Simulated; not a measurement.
# Slab bands of honeycomb SnTe, 4 layers

Aim: the slab bands of honeycomb SnTe, 4 layers, with their weight on the outer layers.

Method: plane-wave DFT, PBE-D3(BJ), built-in PAW, in the first sound run; inputs show where later runs differ.

Report form: the programs' logs are mostly left out.

### 1. Set-up

The cell holds 8 atoms: 4 Te and 4 Sn. Its edges and angles: a = 4.180 Å, b = 4.180 Å, c = 63.410 Å, α = 90.0°, β = 90.0°, γ = 120.0°. Vacuum lies along c.

### 2. Relaxation

The starting cell is a guess, so the in-plane lattice and the atoms are relaxed first, with the slab cut off from its images along the normal.

input.yaml reads:

```yaml
crystal:
  lattice:
    - [4.18, 0.0, 0.0]
    - [-2.09, 3.6199861878, 0.0]
    - [0.0, 0.0, 63.4099999984]
  atoms:
    - { symbol: Te, position: [0.6666666667, 0.3333333333, 0.372181044] }
    - { symbol: Sn, position: [0.3333333333, 0.6666666667, 0.3988329916] }
    - { symbol: Te, position: [0.0, 0.0, 0.4485096988] }
    - { symbol: Sn, position: [0.6666666667, 0.3333333333, 0.4751616464] }
    - { symbol: Te, position: [0.3333333333, 0.6666666667, 0.5248383536] }
    - { symbol: Sn, position: [0.0, 0.0, 0.5514903012] }
    - { symbol: Te, position: [0.6666666667, 0.3333333333, 0.6011670084] }
    - { symbol: Sn, position: [0.3333333333, 0.6666666667, 0.627818956] }
  periodic: [true, true, false]
kpoints:
  mp_grid: { grid: [12, 12, 1] }
hamiltonian:
  xc: pbe
  dispersion: d3bj
scf:
  occupations: { method: fermi_dirac, width: 0.1 }
  convergence: { dr2_threshold: 1.0e-09 }
relax:
  f_tol: 0.01
  max_steps: 60
  cell: {}
output:
  write_potential: true
  write_density: true
  volumetric_format: npy
```

Started as:

```sh
$ dft run input.yaml --threads 4 --pin off --max-ram 6144MiB --backend cpu --events-out ev --progress --plain --runs-dir out
```

The job ended after 11 min (4 threads of Arm Neoverse V1, shared host; peak memory 2.5 GiB).

Step by step:

```
step  energy less that of the first step (eV)  largest force component (eV/Å)  volume (Å³)
   1                                   0.0000                          0.1491       959.49
   2                                  -0.0553                          0.1218       958.32
   3                                  -0.1159                          0.0630       967.70
   4                                  -0.1644                          0.0604       983.21
   5                                  -0.2003                          0.0364      1008.01
   6                                  -0.2105                          0.1428      1025.93
   7                                  -0.2172                          0.0943      1035.84
   8                                  -0.2113                          0.3616      1036.21
   9                                  -0.2250                          0.0535      1031.66
  10                                  -0.2259                          0.0920      1026.77
  11                                  -0.2312                          0.1060      1018.53
  12                                  -0.2475                          0.0829      1023.99
  13                                  -0.2559                          0.0477      1015.33
  14                                  -0.2563                          0.0199      1019.74
  15                                  -0.2564                          0.0022      1019.78
 16*                                  -0.2591                          0.0021      1019.78
```

Relaxation steps marked * repeat the geometry before them on a plane-wave basis chosen anew for their cell, so energy and pressure can jump there. Relaxation step 8 was tried and not accepted.

Forces are held to the 6 operations that the run works with; a distortion that breaks them can't arise in this run.

```
cell as run  before  after  change
      a (Å)   4.180  4.309  +3.1 %
      b (Å)   4.180  4.309  +3.1 %
```

The atoms that moved most (Å, along periodic axes as changes of fractional coordinates times the final cell, across vacuum about the mean position):

```
atom     dx     dy      dz  length
 Te1  0.000  0.000   1.422   1.422
 Sn8  0.000  0.000  -1.357   1.357
 Te7  0.000  0.000  -1.343   1.343
 Sn2  0.000  0.000   1.324   1.324
 Sn6  0.000  0.000  -0.498   0.498
 Te3  0.000  0.000   0.481   0.481
 Te5  0.000  0.000  -0.454   0.454
 Sn4  0.000  0.000   0.425   0.425
```

Numbers from this step:

* energy at zero smearing: -52020.9654 eV

The lattice constant a goes from 4.180 to 4.309 Å.

### 3. Bands and layer weights

This step: plane-wave DFT, PBE, built-in PAW.

The bands of the relaxed layer, with projections on the atoms.

The cell differs from the one that the last finished run ended in (c 63.410 → 30.430 Å).

input.yaml reads:

```yaml
crystal:
  lattice:
    - [4.3093191933, 0.0, 0.0]
    - [-2.1546595966, 3.7319798944, 0.0]
    - [0.0, 0.0, 30.4304083695]
  atoms:
    - { symbol: Te, position: [0.6666666667, 0.3333333333, 0.2793258604] }
    - { symbol: Sn, position: [0.3333333333, 0.6666666667, 0.3316263892] }
    - { symbol: Te, position: [0.0, 0.0, 0.4074309281] }
    - { symbol: Sn, position: [0.6666666667, 0.3333333333, 0.4611405702] }
    - { symbol: Te, position: [0.3333333333, 0.6666666667, 0.5357641974] }
    - { symbol: Sn, position: [0.0, 0.0, 0.5898675483] }
    - { symbol: Te, position: [0.6666666667, 0.3333333333, 0.6655891586] }
    - { symbol: Sn, position: [0.3333333333, 0.6666666667, 0.7206741396] }
kpoints:
  mp_grid: { grid: [12, 12, 1] }
  band_path:
    path: [[0, 0, 0], [0.5, 0, 0], [0.33333333, 0.33333333, 0], [0, 0, 0]]
    npoints: 24
hamiltonian:
  xc: pbe
scf:
  occupations: { method: fermi_dirac, width: 0.05 }
  convergence: { dr2_threshold: 1.0e-09 }
efield:
  axis: 3
  dipole_correction: true
  ramp_position: 0.97
  ramp_width: 0.06
output:
  fatbands: true
  dos: { projected: true, e_range: [-8, 5] }
  write_potential: true
  write_density: true
  volumetric_format: npy
  elf: true
```

Elapsed: 1.9 min, on 4 threads; peak memory 2 GiB; 7.4 min of CPU time.

Numbers from this step:

```yaml
energy_at_zero_smearing: -52018.2271 eV
work_function_upper_face: 3.364 eV
work_function_lower_face: 4.848 eV
dipole_along_the_normal: 0.1319 e·Å
step_between_the_vacuum_levels: -1.484 eV
```

The density of states has structure finer than the step of the table below, so its rows give means over 0.25 eV, whole bins alone (the curve runs from -8 to 2 eV). Peaks (eV: height): -5.070: 14.8, -2.980: 11.4, -0.700: 10.9, 0.440: 12.2, 0.800: 11.6, 1.120: 11.9, 1.250: 18.5.

Density of states against energy, zero at the Fermi level; means over each step:

```
energy (eV)  density of states (states/eV a cell)
      -7.75                                  6.22
      -7.50                                  3.67
      -7.25                                  5.93
      -7.00                                  3.15
      -6.75                                  3.34
      -6.50                                  1.89
      -6.25                                  1.39
      -6.00                                 0.553
      -5.75                                 0.457
      -5.50                                 0.403
      -5.25                                 0.264
      -5.00                                  4.23
      -4.75                                  2.14
      -4.50                                  2.53
      -4.25                                  4.40
      -4.00                                  4.19
      -3.75                                  4.94
      -3.50                                  6.96
      -3.25                                  5.73
      -3.00                                  6.83
      -2.75                                  5.69
      -2.50                                  8.30
      -2.25                                  7.71
      -2.00                                  7.79
      -1.75                                  4.06
      -1.50                                  4.49
      -1.25                                  3.81
      -1.00                                  3.10
      -0.75                                  3.71
      -0.50                                  2.35
      -0.25                                  1.19
       0.00                                  2.19
       0.25                                  3.96
       0.50                                  3.74
       0.75                                  2.82
       1.00                                  5.97
       1.25                                  7.47
       1.50                                  2.53
       1.75                                  3.94
```

Projected DOS per atom over height of the atomic layer and energy from the Fermi level. Layers: Te Sn Te Sn Te Sn Te Sn from below.

Values in states/eV, 22 rows by 8 columns, each cell a mean:
```
0.43 0.73 0.33 1.22 0.20 0.56 0.47 0.81
0.25 0.28 0.35 0.79 0.40 1.41 0.30 1.44
0.19 0.15 0.31 0.53 0.36 1.01 0.25 1.17
0.15 0.09 0.18 0.15 0.31 0.39 0.63 1.54
0.37 0.22 0.14 0.16 0.12 0.18 0.17 0.44
0.72 0.45 0.36 0.38 0.19 0.24 0.06 0.16
0.76 0.47 0.46 0.42 0.31 0.27 0.13 0.17
1.10 0.37 0.72 0.53 0.60 0.56 0.23 0.38
1.64 0.47 1.06 0.36 0.94 0.46 0.47 0.51
1.83 0.70 1.29 0.52 1.14 0.46 1.21 0.79
1.06 0.63 1.22 0.55 0.99 0.47 1.34 0.79
0.55 0.52 0.92 0.48 1.27 0.51 1.26 0.58
0.40 0.49 0.85 0.51 1.08 0.54 1.10 0.46
0.22 0.33 0.75 0.53 0.63 0.45 1.05 0.43
0.05 0.10 0.29 0.28 0.48 0.40 0.60 0.24
0.03 0.06 0.17 0.25 0.48 0.46 0.45 0.22
0.06 0.09 0.06 0.09 0.03 0.04 0.01 0.01
0.10 0.17 0.09 0.10 0.04 0.03 0.01 0.01
0.29 0.58 0.19 0.14 0.14 0.21 0.10 0.14
0.51 1.32 0.26 0.48 0.19 0.29 0.10 0.11
0.19 0.55 0.65 1.35 0.41 0.73 0.44 0.93
0.02 0.08 0.24 0.61 0.60 1.31 0.81 1.67
```
Columns: height of the atomic layer (Å) from 8.5 to 21.9 (not evenly spaced); rows upwards: energy from the Fermi level (eV) from -7.96 to 1.95.

Shares of the projected weight; 8 atomic layers. Electronic bands along the path, in eV, zero at the Fermi level:

```
  point  band 57  band 58  band 59  band 60  band 61  band 62  band 63  band 64
      Γ    -1.01    -1.01    -0.60    -0.07     0.26     1.12     1.12     1.43
halfway    -1.81    -1.50    -1.17    -0.30     0.39     1.07     1.39     1.62
      M    -2.43    -1.90    -1.68    -0.69    -0.16     0.79     1.17     1.19
halfway    -2.35    -1.99    -1.41    -0.97     0.32     0.77     1.10     1.82
      K    -2.63    -2.11    -1.54    -1.25     0.44     0.94     1.14     1.83
halfway    -1.91    -1.39    -1.03    -0.38     0.43     1.16     1.27     1.65
      Γ    -1.01    -1.01    -0.60    -0.07     0.26     1.12     1.12     1.43
```

Of the projections kept (top two layers, bottom two layers, interior), the largest for each band there; the rest of the weight can lie on other orbitals:

```
point                 band 57                 band 58                 band 59                 band 60                 band 61        band 62        band 63        band 64
    Γ  bottom two layers 0.98  bottom two layers 0.98           interior 0.52     top two layers 0.66  bottom two layers 0.60  interior 0.66  interior 0.66  interior 0.68
    M  bottom two layers 0.48  bottom two layers 0.71  bottom two layers 0.41           interior 0.45     top two layers 0.54  interior 0.48  interior 0.63  interior 0.49
    K     top two layers 0.66           interior 0.72           interior 0.63  bottom two layers 0.68     top two layers 0.59  interior 0.50  interior 0.60  interior 0.41
    Γ  bottom two layers 0.98  bottom two layers 0.98           interior 0.52     top two layers 0.66  bottom two layers 0.60  interior 0.66  interior 0.66  interior 0.68
```

Surface states, by row:

```
point  level (eV from the Fermi level)  share on the top two layers  share on the bottom two layers
    Γ                           -2.156                       0.9167                         1.01e-6
    Γ                           -2.156                       0.9167                         1.01e-6
    Γ                           -1.014                      1.92e-5                          0.9791
    Γ                           -1.014                      1.92e-5                          0.9791
```

ELF in the ca plane at fractional y = 0.333, with atoms of Te and Sn within 0.2 Å of it. It is the smooth field of the valence electrons, not physical close to the nuclei.

Ten even steps from '0' (0.00) to '9' (0.81), each cell a mean:
```
00000000000001257887777642211345544444323444
00000000000002479975456752100123333334532111
00000000000013689852014663000012331003552000
00000000000013699850004663000002330002452000
00000000000013689862125663000012332013552000
00000000000002479976556752100123333344432222
00000000000000246888777643212355544344323455
00000000000000012345554433323577754322246777
00000000000000000001122334434677764211257788
00000000000000000011223334434677764211257787
00000000000000013456665433323567754322236777
```
Columns run along c (16.0 Å, from fractional 0.04 to 0.57 of the cell), rows up along a (4.3 Å). Atoms in or near the plane, at fractional coordinates: Te at (0.28, 0.67), Sn at (0.46, 0.67).

Electrostatic potential energy in the ca plane at fractional y = 0.333, with atoms of Te and Sn within 0.2 Å of it. With pseudopotentials it is smooth inside the atoms' cores, unlike the true potential.

Ten even steps from '0' (-15 eV) to '9' (7 eV), each cell a mean:
```
99999999999999999875457888899888875446888888
99999999999999999720202689999998730001588999
99999999999999998418980489999998505981278999
99999999999999998239992379999998408994178999
99999999999999998417980489999998603971378999
99999999999999999730003789999998740002688999
99999999999999999876567888899888876557888888
99999999999999999998888777788877788888888777
99999999999999999999988766788766788999987666
99999999999999999999988766788766788899987666
99999999999999999998888777888877788888888777
```
Columns run along c (16.0 Å, from fractional 0.04 to 0.57 of the cell; values clipped at the 3rd and 97th percentile), rows up along a (4.3 Å). Atoms in or near the plane, at fractional coordinates: Te at (0.28, 0.67), Sn at (0.46, 0.67).

Valence density in the ca plane at fractional y = 0.333, with atoms of Te and Sn within 0.2 Å of it. It is the smooth field of the valence electrons, not physical close to the nuclei.

Ten steps, logarithmic in the rise over the least value, from '0' (0 e/Å³) to '9' (15 e/Å³), each cell a mean:
```
00000000000000000112222111000011112221111111
00000000000000001234543210000001124543210000
00000000000000001257874210000001146885310000
00000000000000001369995210000000248996310000
00000000000000001247874210000001136875210000
00000000000000000134443210000001123443110000
00000000000000000112222111000111111211111111
00000000000000000001111111111111111100011121
00000000000000000000001111111122211000011222
00000000000000000000001111111122211000011222
00000000000000000001111111111111111110011111
```
Columns run along c (16.0 Å, from fractional 0.04 to 0.57 of the cell), rows up along a (4.3 Å). Atoms in or near the plane, at fractional coordinates: Te at (0.28, 0.67), Sn at (0.46, 0.67).

The work function of the upper face is 3.36 eV.

### 4. With spin-orbit coupling

This step: plane-wave DFT, PBE, fully relativistic PAW with spin-orbit coupling.

Heavy atoms split their bands by spin-orbit coupling, so the bands are run again with fully relativistic files.

input.yaml, the sections that differ from step 3:

```yaml
hamiltonian:
  xc: pbe
  pseudopotentials: { kind: paw_fr }
magnetization:
  noncollinear: true
  spin_orbit: true
scf:
  occupations: { method: fermi_dirac, width: 0.05 }
  convergence: { dr2_threshold: 1.0e-08 }
output:
  fatbands: true
  write_potential: true
  write_density: true
  volumetric_format: npy
kpoints:
  mp_grid: { grid: [12, 12, 1] }
  band_path:
    path: [[0, 0, 0], [0.5, 0, 0], [0.33333333, 0.33333333, 0], [0, 0, 0]]
    npoints: 14
# crystal, efield: as in step 3
```

Run time: 14 min. Hardware: 4 threads; peak memory 5.6 GiB.

Numbers from this step:

| Quantity | Value |
| --- | --- |
| energy at zero smearing | -52037.6719 eV |
| work function, upper face | 3.382 eV |
| work function, lower face | 4.800 eV |
| dipole along the normal | 0.1260 e·Å |
| step between the vacuum levels | -1.418 eV |

Shares of the projected weight; 8 atomic layers. The electronic bands at the labelled points (eV, zero at the Fermi level):

```
  point  band 117  band 118  band 119  band 120  band 121  band 122  band 123  band 124
      Γ     -0.54     -0.54     -0.09     -0.09      0.25      0.25      0.95      0.95
halfway     -1.20     -1.09     -0.35     -0.24      0.33      0.41      0.98      1.06
      M     -1.63     -1.63     -0.70     -0.70     -0.14     -0.14      0.77      0.77
halfway     -1.50     -1.36     -1.05     -0.92      0.28      0.34      0.70      0.84
      K     -1.61     -1.56     -1.30     -1.19      0.41      0.45      0.87      0.95
halfway     -1.09     -0.98     -0.48     -0.33      0.36      0.51      1.12      1.16
      Γ     -0.54     -0.54     -0.09     -0.09      0.25      0.25      0.95      0.95
```

Of the projections kept (top two layers, bottom two layers, interior), the largest for each band there; the rest of the weight can lie on other orbitals:

```
point                band 117                band 118                band 119                band 120                band 121                band 122             band 123       band 124
    Γ           interior 0.49           interior 0.49     top two layers 0.67     top two layers 0.67  bottom two layers 0.63  bottom two layers 0.63        interior 0.68  interior 0.68
    M  bottom two layers 0.44  bottom two layers 0.44           interior 0.46           interior 0.46     top two layers 0.52     top two layers 0.52        interior 0.49  interior 0.49
    K           interior 0.59           interior 0.62  bottom two layers 0.58  bottom two layers 0.70     top two layers 0.58     top two layers 0.59  top two layers 0.47  interior 0.55
    Γ           interior 0.49           interior 0.49     top two layers 0.67     top two layers 0.67  bottom two layers 0.63  bottom two layers 0.63        interior 0.68  interior 0.68
```

Surface states, by row:

```
point  level (eV from the Fermi level)  share on the top two layers  share on the bottom two layers
    Γ                           -1.868                       0.9103                         1.01e-6
    Γ                           -1.868                       0.9103                         1.01e-6
    Γ                          -0.7639                      2.43e-5                          0.9786
    Γ                          -0.7639                      2.43e-5                          0.9786
```

The work function of the upper face is 3.38 eV.

### 5. Close to the zone centre

A Rashba splitting shows at small k, so a short path out of the zone centre is sampled finely.

Edit input.yaml of step 4 so:

```diff
@@ -35,4 +35,2 @@
   mp_grid: { grid: [12, 12, 1] }
-  band_path:
-    path: [[0, 0, 0], [0.5, 0, 0], [0.33333333, 0.33333333, 0], [0, 0, 0]]
-    npoints: 14
+  band_path: { path: [[0, 0, 0], [0.1728, 0, 0]], npoints: 30 }
```

Run time: 12 min. Hardware: 4 threads; peak memory 5.6 GiB.

[end of part 1 of 2]

[Logs are printed without paths, hosts, clocks, repeated set-up lines and the standing remarks that a program may print on its own settings, such as how far it seeks lower states.]

[Hosts, paths, dates, database ids (printed as entryN), source tags and the programs' standing remarks are cut or masked in the printed files.]

[Maps of the electrostatic potential energy from the program leave out the sawtooth potential of an applied field or a dipole correction, so their vacuum need not be flat; planar profiles and work functions include it.]

[The density of states shown here was stored with 400 of the rows of the run's finer table, so its peaks can read low, often by over a quarter, or be missed, and its means over a window can be off by a tenth or more.]
